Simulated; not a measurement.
**BaB2Rh: reading a single point**

```
CELL_PARAMETERS angstrom
0.03205 3.87567 -0.08362
3.86310 0.03205 -0.04880
2.01769 2.07400 -5.68079
ATOMIC_POSITIONS crystal
Rh 0.74784 0.25126 0.51269
Ba 0.00693 0.02723 0.98645
B 0.29386 0.27469 0.37136
B 0.71329 0.67442 0.65375
```

Method: PBE, no spin polarisation; PAW, plane waves to 420 eV, 5×5×3 (shifted by 0.5, 0.5, 0 steps) mesh, fermi-dirac occupations (width 0.1009 eV), atoms fixed.

- Charges: Bader charges in e: Ba +1.23, B -0.30 to -0.23, Rh -0.70. In the mean Ba gives up most and Rh takes most.
- Electronic structure: It is a metal, with about 2.9 states/eV a cell as the mean within 0.25 eV of the Fermi level, mostly B p (59 %) and Rh d (19 %).
- Stress: The pressure is -4.3 GPa (compression positive), so with the atoms held at these fractions the cell would first shrink; the forces are large, so a full relaxation may end otherwise. The principal stresses -6.9, -3.9, -2.1 GPa differ, so its shape would change too.
- Formation energy: 0.36 eV an atom against the elements' usual phases (free molecules for gases, crystals otherwise, with no correction for O₂ or N₂), so at this geometry it isn't bound against them. Relaxing would lower it.
- Forces: The largest is on B4: 1.02 eV/Å, components (0.18, -0.31, 0.95). It makes 76° with the line to a nearest neighbour, Rh1 at 2.09 Å.

Origin: a cell with a point defect, so it need not be a known compound. Caveats: many states at the Fermi level without spin polarisation, so a magnetic state may lie lower; the k mesh is coarse if the cell is a metal.

Cost: the run behind this (4 atoms in its input) needed 70 s of wall time on one thread (processor not recorded). The program was a development build.
